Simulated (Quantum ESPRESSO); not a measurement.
# Si2HC2 in Quantum ESPRESSO: a series of runs, part 2 of 2

Quantum ESPRESSO 7.5. Earlier steps stand in the parts before.

## Step 3: Relaxation of the atoms, LDA

File pw.in:

```
&CONTROL
  calculation = 'relax'
  prefix = 'pwscf'
  outdir = './tmp'
  pseudo_dir = './pseudo'
  tprnfor = .true.
  disk_io = 'low'
  nstep = 40
  forc_conv_thr = 0.0004
  etot_conv_thr = 1d-05
/
&SYSTEM
  ibrav = 0
  nat = 10
  ntyp = 3
  ecutwfc = 82
  nbnd = 25
  occupations = 'fixed'
/
&ELECTRONS
  conv_thr = 2d-09
  electron_maxstep = 120
  mixing_beta = 0.5
/
&IONS
  ion_dynamics = 'bfgs'
/
ATOMIC_SPECIES
C     12.0110 C.upf
Si    28.0850 Si.upf
H      1.0080 H.upf
CELL_PARAMETERS angstrom
   3.0800000000    0.0000000000    0.0000000000
  -1.5400000000    2.6673582437    0.0000000000
   0.0000000000    0.0000000000   23.7900000000
ATOMIC_POSITIONS crystal
C      0.0000000000    0.0000000000    0.3194619588
Si     0.3333333333    0.6666666667    0.3459436738
C      0.3333333333    0.6666666667    0.4253888188
Si     0.6666666667    0.3333333333    0.4518705338
C      0.6666666667    0.3333333333    0.5313156789
Si     0.3333333333    0.6666666667    0.5577973939
C      0.3333333333    0.6666666667    0.6372425389
Si     0.0000000000    0.0000000000    0.6637242539
H      0.0000000000    0.0000000000    0.7267759563
H      0.0000000000    0.0000000000    0.2732240437
K_POINTS automatic
8 8 1 0 0 0
```

Potentials or basis: PseudoDojo 0.4.1 SR LDA standard.

Command:

```bash
OMP_NUM_THREADS=1 mpirun -n 4 pw.x -nk 2 -in pw.in > pw.out
```

pw.out:

```text
This program is part of the open-source Quantum ESPRESSO suite
     for quantum simulation of materials; please cite
         "P. Giannozzi et al., J. Phys.:Condens. Matter 21 395502 (2009);
         "P. Giannozzi et al., J. Phys.:Condens. Matter 29 465901 (2017);
         "P. Giannozzi et al., J. Chem. Phys. 152 154105 (2020);
     in publications or presentations arising from this work. More details at

     Message from routine setup:
     using ibrav=0 with symmetry is DISCOURAGED, use correct ibrav instead

     K-points division:     npool     =       2
     Subspace diagonalization in iterative solution of the eigenvalue problem:
     a serial algorithm will be used

     --------------------
     sticks:   dense  smooth     PW     G-vecs:    dense   smooth      PW
     Min         384     384    105                66081    66081   10135
     Max         385     385    106                66082    66082   10158
     Sum         769     769    211               132163   132163   20293

     Using Slab Decomposition

     bravais-lattice index     =            0
     lattice parameter (alat)  =       5.8204  a.u.
     unit-cell volume          =    1318.9341 (a.u.)^3
     number of atoms/cell      =           10
     number of atomic types    =            3
     number of electrons       =        34.00
     number of Kohn-Sham states=           25
     kinetic-energy cutoff     =      82.0000  Ry
     charge density cutoff     =     328.0000  Ry
     scf convergence threshold =      2.0E-09
     mixing beta               =       0.5000
     number of iterations used =            8  plain     mixing
     energy convergence thresh.=      1.0E-05
     force convergence thresh. =      4.0E-04
     Exchange-correlation= SLA  PW   NOGX NOGC
                           (   1   4   0   0   0   0   0)
     nstep                     =           40

     celldm(1)=   5.820356  celldm(2)=   0.000000  celldm(3)=   0.000000
     celldm(4)=   0.000000  celldm(5)=   0.000000  celldm(6)=   0.000000

     crystal axes: (cart. coord. in units of alat)
               a(1) = (   1.000000   0.000000   0.000000 )
               a(2) = (  -0.500000   0.866025   0.000000 )
               a(3) = (   0.000000   0.000000   7.724026 )

     reciprocal axes: (cart. coord. in units 2 pi/alat)
               b(1) = (  1.000000  0.577350 -0.000000 )
               b(2) = (  0.000000  1.154701  0.000000 )
               b(3) = (  0.000000 -0.000000  0.129466 )

     PseudoPot. # 1 for C  read from file:
     C.upf
     Pseudo is Norm-conserving + core correction, Zval =  4.0
     Generated using ONCVPSP code by D. R. Hamann
     Using radial grid of 1234 points,  4 beta functions with:
                l(1) =   0
                l(2) =   0
                l(3) =   1
                l(4) =   1

     PseudoPot. # 2 for Si read from file:
     Si.upf
     Pseudo is Norm-conserving + core correction, Zval =  4.0
     Generated using ONCVPSP code by D. R. Hamann
     Using radial grid of 1510 points,  6 beta functions with:
                l(1) =   0
                l(2) =   0
                l(3) =   1
                l(4) =   1
                l(5) =   2
                l(6) =   2

     PseudoPot. # 3 for H  read from file:
     H.upf
     Pseudo is Norm-conserving, Zval =  1.0
     Generated using ONCVPSP code by D. R. Hamann
     Using radial grid of 1180 points,  3 beta functions with:
                l(1) =   0
                l(2) =   0
                l(3) =   1

     atomic species   valence    mass     pseudopotential
     C                 4.00    12.01100     C ( 1.00)
     Si                4.00    28.08500     Si( 1.00)
     H                 1.00     1.00800     H ( 1.00)

      6 Sym. Ops. (no inversion) found

   Cartesian axes
[... 202 lines left out ...]

     The total energy is the sum of the following terms:
     one-electron contribution =   -1131.05034217 Ry
     hartree contribution      =     576.88151702 Ry
     xc contribution           =     -31.54746243 Ry
     ewald contribution        =     500.89830742 Ry

     convergence has been achieved in   8 iterations

     Forces acting on atoms (cartesian axes, Ry/au):

     atom    1 type  1   force =     0.00000000    0.00000000    0.00016138
     atom    2 type  2   force =     0.00000000    0.00000000    0.00006027
     atom    3 type  1   force =     0.00000000    0.00000000    0.00010473
     atom    4 type  2   force =     0.00000000    0.00000000   -0.00012492
     atom    5 type  1   force =     0.00000000    0.00000000   -0.00013737
     atom    6 type  2   force =     0.00000000    0.00000000    0.00016278
     atom    7 type  1   force =     0.00000000    0.00000000    0.00040959
     atom    8 type  2   force =     0.00000000    0.00000000    0.00004910
     atom    9 type  3   force =     0.00000000   -0.00000000   -0.00048165
     atom   10 type  3   force =     0.00000000    0.00000000   -0.00020389

     Total force =     0.000738     Total SCF correction =     0.000006
     Energy error            =      1.7E-06 Ry
     Gradient error          =      4.8E-04 Ry/Bohr

     number of scf cycles    =  13
     number of bfgs steps    =  12

     energy             old  =     -84.8179784462 Ry
     energy             new  =     -84.8179801608 Ry

     CASE: energy            _new < energy            _old

     new trust radius        =       0.0016910609 bohr
     new conv_thr            =            2.0E-11 Ry

ATOMIC_POSITIONS (crystal)
C                0.0000000000        0.0000000000        0.3225658560
Si               0.3333333333        0.6666666667        0.3469546397
C                0.3333333333        0.6666666667        0.4257786144
Si               0.6666666667        0.3333333333        0.4519810911
C                0.6666666667        0.3333333333        0.5310697660
Si               0.3333333333        0.6666666667        0.5569322531
C                0.3333333333        0.6666666667        0.6358028746
Si              -0.0000000000       -0.0000000000        0.6612880954
H                0.0000000000        0.0000000000        0.7244195885
H                0.0000000000        0.0000000000        0.2759520721

     NEW-OLD atomic charge density approx. for the potential

     Self-consistent Calculation

     iteration #  1     ecut=    82.00 Ry     beta= 0.50
     Davidson diagonalization with overlap
     ethr =  1.00E-06,  avg # of iterations =  1.0

     Threshold (ethr) on eigenvalues was too large:
     Diagonalizing with lowered threshold

     Davidson diagonalization with overlap
     ethr =  5.21E-10,  avg # of iterations =  4.6

     total energy              =     -84.81798071 Ry
     estimated scf accuracy    <       0.00000030 Ry
[... 36 lines left out ...]
     iteration #  7     ecut=    82.00 Ry     beta= 0.50
     Davidson diagonalization with overlap
     ethr =  3.92E-13,  avg # of iterations =  2.0

     End of self-consistent calculation

          k = 0.0000 0.0000 0.0000 ( 16683 PWs)   bands (ev):

   -14.0612 -13.4101 -12.4049 -11.2201  -7.0916  -5.6900  -3.5922  -1.3575
     0.0542   0.0542   0.4091   0.4091   0.4782   0.7348   0.7348   1.0677
     1.0677   4.7416   6.0931   6.2771   6.6557   6.7234   7.1907   7.6580
     8.0693
[... 17 lines left out ...]
   -11.7712 -11.2055 -10.4092  -9.5026  -6.4550  -5.9768  -5.6557  -4.7142
    -4.0410  -3.2136  -2.2385  -1.7540  -1.2636  -0.9669  -0.5790  -0.4027
     0.0151   3.9840   4.0868   5.7226   6.1440   6.4208   7.1400   7.4460
     8.3802

          k = 0.0000-0.5774 0.0000 ( 16454 PWs)   bands (ev):

   -10.6842 -10.3275  -9.9077  -9.4607  -7.1229  -6.9088  -6.0821  -6.0266
    -3.6113  -3.0942  -2.4048  -1.9639  -1.4655  -1.2761  -0.7628  -0.6132
    -0.1523   3.5743   3.6939   5.3280   6.0683   6.4383   6.6496   7.6969
     8.3319
[... 31 lines left out ...]
   -10.0389  -9.8302  -9.5041  -9.3241  -6.5080  -6.4205  -5.9361  -5.4648
    -4.6510  -4.0834  -3.6563  -3.3816  -2.5721  -2.2916  -1.5964  -1.1452
    -0.8988   4.8410   5.2839   5.9158   7.2469   7.3265   8.0092   8.7864
     9.1309

     highest occupied, lowest unoccupied level (ev):     1.0677    3.5743

!    total energy              =     -84.81798074 Ry
     estimated scf accuracy    <          1.3E-11 Ry

     The total energy is the sum of the following terms:
     one-electron contribution =   -1131.12754979 Ry
     hartree contribution      =     576.91978736 Ry
     xc contribution           =     -31.54796440 Ry
     ewald contribution        =     500.93774609 Ry

     convergence has been achieved in   7 iterations

     Forces acting on atoms (cartesian axes, Ry/au):

     atom    1 type  1   force =     0.00000000    0.00000000    0.00007001
     atom    2 type  2   force =     0.00000000    0.00000000    0.00005024
     atom    3 type  1   force =     0.00000000    0.00000000    0.00011101
     atom    4 type  2   force =     0.00000000    0.00000000   -0.00005098
     atom    5 type  1   force =     0.00000000    0.00000000   -0.00014224
     atom    6 type  2   force =     0.00000000   -0.00000000    0.00000798
     atom    7 type  1   force =     0.00000000    0.00000000    0.00018347
     atom    8 type  2   force =     0.00000000    0.00000000    0.00003548
     atom    9 type  3   force =     0.00000000    0.00000000   -0.00012819
     atom   10 type  3   force =     0.00000000    0.00000000   -0.00013677

     Total force =     0.000336     Total SCF correction =     0.000010
     Energy error            =      5.8E-07 Ry
     Gradient error          =      1.8E-04 Ry/Bohr

     bfgs converged in  14 scf cycles and  13 bfgs steps
     (criteria: energy <  1.0E-05 Ry, force <  4.0E-04 Ry/Bohr)

     End of BFGS Geometry Optimization

     Final energy             =     -84.8179807450 Ry

Begin final coordinates

ATOMIC_POSITIONS (crystal)
C                0.0000000000        0.0000000000        0.3225658560
Si               0.3333333333        0.6666666667        0.3469546397
C                0.3333333333        0.6666666667        0.4257786144
Si               0.6666666667        0.3333333333        0.4519810911
C                0.6666666667        0.3333333333        0.5310697660
Si               0.3333333333        0.6666666667        0.5569322531
C                0.3333333333        0.6666666667        0.6358028746
Si              -0.0000000000       -0.0000000000        0.6612880954
H                0.0000000000        0.0000000000        0.7244195885
H                0.0000000000        0.0000000000        0.2759520721
End final coordinates

=------------------------------------------------------------------------------=
   JOB DONE.
=------------------------------------------------------------------------------=
```

Run time: 9.4 min. Hardware: 4 MPI ranks of Intel Xeon Platinum 8375C at 2.90GHz (Ice Lake), shared host; peak memory 0.52 GiB.

Results:

```
Free energy                  : -1154.0074 eV
Energy gained by relaxing    : 3.9 meV/atom
Ionic steps                  : 14
Largest force after relaxing : 0.005 eV/Å
Band gap on the k mesh       : 2.51 eV, indirect (least direct gap 3.67 eV)
```

Forces on the atoms (eV/Å):
```
C    0.000  0.000  0.002
Si   0.000  0.000  0.001
C    0.000  0.000  0.003
Si   0.000  0.000 -0.001
C    0.000  0.000 -0.004
Si   0.000  0.000  0.000
C    0.000  0.000  0.005
Si   0.000  0.000  0.001
H    0.000  0.000 -0.003
H    0.000  0.000 -0.004
```

The path:
```tsv
step	energy change (eV)	largest force (eV/Å)
1	0.0000	1.1077
2	-0.0167	0.5154
3	-0.0215	0.2776
4	-0.0250	0.1406
5	-0.0285	0.1707
6	-0.0311	0.1890
7	-0.0341	0.1891
8	-0.0370	0.1090
9	-0.0380	0.0613
10	-0.0383	0.0417
11	-0.0384	0.0242
12	-0.0385	0.0220
13	-0.0385	0.0124
14	-0.0385	0.0047
```

Final structure:
```cif
data_structure
_symmetry_space_group_name_H-M 'P 1'
_symmetry_Int_Tables_number 1
_cell_length_a 3.0800
_cell_length_b 3.0800
_cell_length_c 23.7900
_cell_angle_alpha 90.000
_cell_angle_beta 90.000
_cell_angle_gamma 120.000
_cell_volume 195.45
loop_
_atom_site_label
_atom_site_type_symbol
_atom_site_fract_x
_atom_site_fract_y
_atom_site_fract_z
_atom_site_occupancy
C1 C 0.00000 0.00000 0.32257 1
Si1 Si 0.33333 0.66667 0.34695 1
C2 C 0.33333 0.66667 0.42578 1
Si2 Si 0.66667 0.33333 0.45198 1
C3 C 0.66667 0.33333 0.53107 1
Si3 Si 0.33333 0.66667 0.55693 1
C4 C 0.33333 0.66667 0.63580 1
Si4 Si 0.00000 0.00000 0.66129 1
H1 H 0.00000 0.00000 0.72442 1
H2 H 0.00000 0.00000 0.27595 1
```
